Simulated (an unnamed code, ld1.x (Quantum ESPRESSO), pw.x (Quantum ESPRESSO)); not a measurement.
## From atom to crystal: RRKJ potential for C (Z = 6)

carbon (C), norm-conserving RRKJ (Kleinman–Bylander form), made with ld1.x (Quantum ESPRESSO) 7.5 (LDA (PW92), scalar-relativistic). Core [He], reference 2s2 2p2. Waves: 2p (bound): rc 2.65 bohr; 3d channel at 0.05 Ry: rc 2.05 bohr; 2s (bound): rc 1.15 bohr. Local part: the s channel. Core correction: Bessel-smoothed model core inside 1.00 bohr.

Atomic tests: cutoffs needed: 35 Ry and 90 Ry (the cutoffs (Ry, on a coarse ladder) from which the occupation-weighted sum of valence levels, in a spherical-Bessel basis at the reference potential, stays within 10 and 1 mRy of its value at 400 Ry); ghost test: no extra level below or beside the all-electron valence levels (p, d, s, f tested) (spherical-Bessel basis up to 400 Ry, 20 bohr box); configuration tests: 1 of 9 tests not solved or not reliable.

Crystal test: sc C in pw.x 7.5, no spin, 18³ k-points, Fermi–Dirac smearing 0.01 Ry, cutoffs 110/440 Ry. The reference is all-electron LAPW (unnamed code) with the same functional, mesh and smearing; V0 and B0 come from Birch–Murnaghan fits to the pressures at five volumes. Errors are pseudo minus all-electron; Δ is the rms difference of the E(V) curves that follow from these fits, minima aligned, over ±6 % about the mean V0. Mesh and smearing are coarse, so the numbers serve the comparison and aren't converged zero-temperature values; the lattice is a test structure that the element need not adopt.

```json
{"V (Å³/atom)": "4.942", "P all-electron (GPa)": "34.22", "P pseudo (GPa)": "-32.03"}
{"V (Å³/atom)": "5.072", "P all-electron (GPa)": "22.37", "P pseudo (GPa)": "-35.44"}
{"V (Å³/atom)": "5.202", "P all-electron (GPa)": "11.87", "P pseudo (GPa)": "-38.23"}
{"V (Å³/atom)": "5.332", "P all-electron (GPa)": "2.47", "P pseudo (GPa)": "-40.60"}
{"V (Å³/atom)": "5.462", "P all-electron (GPa)": "-5.98", "P pseudo (GPa)": "-42.74"}
```

All-electron: a0 = 1.751 Å (V0 = 5.37 Å³/atom), B0 = 355.9 GPa.

Pseudopotential: mean pressure error (GPa): -50.79. The pressure does not cross zero within the volumes sampled, so no fit is given. The largest radius (2.65 bohr) exceeds half the bond length (1.64 bohr), so the spheres overlap, which is one possible source of error among others. This is a poor potential for the solid. Atomic configuration tests: 1 of 9 tests not solved or not reliable.

Question: At the middle volume, how do free energy and pressure move when the wave cutoff is lowered (ecutrho kept at four times it)?

Answer:

```tsv
cutoff (Ry)	shift of F (meV/atom)	shift of P (GPa)
50	+37.6	-0.18
66	+27.4	-1.60
88	+6.0	-1.01
```

The run at the middle volume (220 k-points, 6 iterations) took about 12 s on one core of a shared host (Neoverse-V1, 32 threads, 247 GiB, load 17).
